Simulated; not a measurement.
# Two states of TiO

```xyz
4
Lattice="4.5539 2.2770 2.2770 2.2770 4.5539 2.2770 2.2770 2.2770 4.5539" Properties=species:S:1:pos:R:3 pbc="T T T"
Ti    0.0000    0.0000    0.0000
Ti    4.5539    4.5539    4.5539
O     2.2770    2.2770    2.2770
O     6.8309    6.8309    6.8309
```

Level: r2SCAN; 500 eV; 7×7×7 Γ-centred mesh; fermi-dirac occupations (width 0.0332 eV); the program, fixed geometry.

State A: Ti1 up, Ti2 down (collinear spin). State B: Ti1 up, Ti2 up (collinear spin).

Task: Which state is lower, and how do they differ?

Result: State A is lower by 104.9 meV an atom at zero smearing.

| state | free energy (meV/atom) | largest moment in a small sphere (μB) | net moment (μB/cell) | gap on mesh (eV) | pressure (GPa) | largest force (eV/Å) |
| --- | --- | --- | --- | --- | --- | --- |
| A | 0.0 | 1.18 | 0.00 | metal | -23.7 | 0.00 |
| B | 104.4 | 0.92 | 2.59 | metal | -25.2 | 0.00 |

Origin: a known structure type with other elements, at an estimated volume, so it need not be a known compound. Caveats: the k mesh is coarse if the cell is a metal; atoms or cell far from equilibrium.

Timing: of two timed runs behind this (inputs of 4 atoms), the shorter took 46 s of wall time and the longer 3.3 min, on one thread (processor not recorded). The program was a development build.
